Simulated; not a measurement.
**YScO3: the band gap up the ladder of functionals**

One table from this session's results is given with a row withheld; the runs are named, their logs left out.

Code: an electronic-structure code. PAW datasets, plane waves. These are computed values for a spin-unpolarised cell that may be hypothetical; none is a measurement.

## The system as given

The cell was relaxed beforehand with r2SCAN.

Space group P2/m (No. 10), monoclinic; conventional cell a = 5.741 Å, b = 3.553 Å, c = 6.057 Å, β = 91.2°, 12.35 Å³ an atom. Around Sc lie 7 O at 2.01–2.57 Å; around Y lie 7 O at 2.18–2.48 Å; around O lie 2 Sc at 2.01–2.15 Å and 2 Y at 2.18 Å; around O lie 2 Sc at 2.06 Å and 2 Y at 2.23–2.39 Å; around O lie 4 Y at 2.48 Å and 2 Sc at 2.51 Å.

The structure in full:

```cif
data_structure
_symmetry_space_group_name_H-M 'P 1'
_symmetry_Int_Tables_number 1
_cell_length_a 5.7409
_cell_length_b 3.5531
_cell_length_c 6.0566
_cell_angle_alpha 90.000
_cell_angle_beta 88.811
_cell_angle_gamma 90.000
_cell_volume 123.52
loop_
_atom_site_label
_atom_site_type_symbol
_atom_site_fract_x
_atom_site_fract_y
_atom_site_fract_z
_atom_site_occupancy
Sc1 Sc 0.73172 0.00000 0.33250 1
Y1 Y 0.23476 0.50000 0.17465 1
O1 O 0.35791 0.00000 0.34448 1
O2 O 0.65172 0.50000 0.17984 1
O3 O 0.00000 0.00000 0.00000 1
Y2 Y 0.76524 0.50000 0.82535 1
Sc2 Sc 0.26828 0.00000 0.66750 1
O4 O 0.34828 0.50000 0.82016 1
O5 O 0.64209 0.00000 0.65552 1
O6 O 0.00000 0.50000 0.50000 1
```

Set-up of the first run:

The input, input.yaml:

```yaml
crystal:
  lattice:
    - [5.7406119693, 0.0, 0.0576576877]
    - [0.0, 3.5531206133, 0.0]
    - [0.0648330461, 0.0, 6.056250309]
  atoms:
    - { symbol: Sc, position: [0.7317224498, 0.0, 0.3325045872] }
    - { symbol: "Y", position: [0.2347552396, 0.5, 0.1746546865] }
    - { symbol: O, position: [0.3579145859, 0.0, 0.3444824442] }
    - { symbol: O, position: [0.6517157273, 0.5, 0.1798433468] }
    - { symbol: O, position: [0.0, 0.0, 0.0] }
    - { symbol: "Y", position: [0.7652447604, 0.5, 0.8253453135] }
    - { symbol: Sc, position: [0.2682775502, 0.0, 0.6674954128] }
    - { symbol: O, position: [0.3482842727, 0.5, 0.8201566532] }
    - { symbol: O, position: [0.6420854141, 0.0, 0.6555175558] }
    - { symbol: O, position: [0.0, 0.5, 0.5] }
kpoints:
  mp_grid: { grid: [4, 8, 4] }
  band_path:
    path:
      - [0.0, 0.0, 0.0]
      - [4.040608707775e-35, -0.5, -2.125974134656e-19]
      - [1.859721176263e-19, -0.5, -0.5]
      - [7.381517498249e-19, -7.249254497153e-20, -0.5]
      - [0.0, 0.0, 0.0]
      - [-0.5, -8.304752939151e-19, -0.5]
      - [-0.5, -0.5, -0.5]
      - [4.040608707775e-35, -0.5, -2.125974134656e-19]
      - [-0.5, -0.5, 4.398233911951e-17]
      - [-0.5, -7.579827489436e-19, 4.398233911951e-17]
      - [0.0, 0.0, 0.0]
    npoints: 10
hamiltonian:
  xc: pbe
scf:
  occupations: { method: fermi_dirac, width: 0.02 }
  n_extra_bands: 6
output:
  forces: true
  stress: true
  eigenvalues: true
  write_density: true
  write_potential: true
  elf: true
  volumetric_format: npy
```

On the command line:

```sh
dft run input.yaml --threads 4 --pin off --max-ram 6451MiB --backend cpu --events-out ev --progress --plain --runs-dir out
```

Among the steps run: PBE bands along the symmetry lines; Single point with r2SCAN; HSE06 at the same geometry; PBE+SOC; PBE0.

One table of the session follows, with a row left open; its other results are not shown here.

```
  level  gap (eV)
    PBE      3.58
 r2SCAN         ?
  HSE06      5.19
PBE+SOC      3.58
   PBE0      5.94
```

Q: Estimate the row for r2SCAN from the others.

As computed: gap (eV): 4.04. In the column «gap (eV)» it lies between PBE+SOC (3.58) and HSE06 (5.19).

Meshes: PBE 4×8×4, r2SCAN 4×8×4, HSE06 4×4×4, PBE+SOC 4×8×4, PBE0 4×4×4

What this shows: PBE+SOC gives the least gap, 3.58 eV, and PBE0 the largest, 5.94 eV. Against HSE06, PBE is short by 1.61 eV, at 69 % of it, and r2SCAN 78 %. PBE0 lies 0.75 eV above HSE06, which differs from it by screening the long-range exchange.

Limits of these values: Warnings in the runs' records: stress scf threshold loose, stress exchange threshold loose.

Time and hardware: 5 timed runs behind this (inputs of 10 atoms) needed 11 s to 3.3 min of wall time each (median 57 s), on 4 threads of Arm Neoverse V1. Among them: PBE band structure, 11 s; r2SCAN single point, 17 s; PBE0 single point, 3.3 min; HSE06 single point, 3.3 min. This isn't a like-for-like benchmark. The hosts were shared with other jobs. The program was a development build.
